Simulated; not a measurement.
Two states of YCu2BrO6

```
Y Br Cu O
1.0
     1.75144    3.13911   -0.02441
    -3.62145    0.06845   -0.01308
     0.04091   -0.11176   11.86880
Y Br Cu O
1 1 2 6
Direct
  0.98953 0.96193 0.00700
  0.95969 0.99254 0.48182
  0.65402 0.26035 0.24088
  0.35126 0.62370 0.75627
  0.94993 0.94686 0.25167
  0.09184 0.04549 0.74342
  0.59248 0.28381 0.07911
  0.34325 0.69352 0.57475
  0.65686 0.30344 0.41242
  0.31706 0.69293 0.89643
```

Level: PBE, with U = 5.56 eV and J = 0.96 eV on Cu d (atomic projectors); 420 eV; 6×6×2 (shifted by 0.5, 0.5, 0 steps) mesh; gaussian occupations (width 0.1143 eV); the program, fixed geometry.

State A: no moments (no spin polarisation). State B: Cu3 up, O5 up (collinear spin).

**Question.** Compare the two self-consistent states.

**Answer.** State B is lower by 12.3 meV an atom at zero smearing; in free energy at this smearing B lies -11.2 meV an atom from A.

```csv
state,free energy (meV/atom),largest moment in a small sphere (μB),net moment (μB/cell),gap on mesh (eV),pressure (GPa),largest force (eV/Å)
A,11.2,0.00,0.00,metal,-5.0,4.40
B,0.0,0.54,1.63,metal,-4.7,4.32
```

Origin: a cell with a point defect, so it need not be a known compound. Caveats: the k mesh is coarse if the cell is a metal; atoms or cell far from equilibrium.

Of two timed runs behind this (inputs of 10 atoms), the shorter took 59 s of wall time and the longer 82 s, on 2 threads (processor not recorded). The program was a development build.
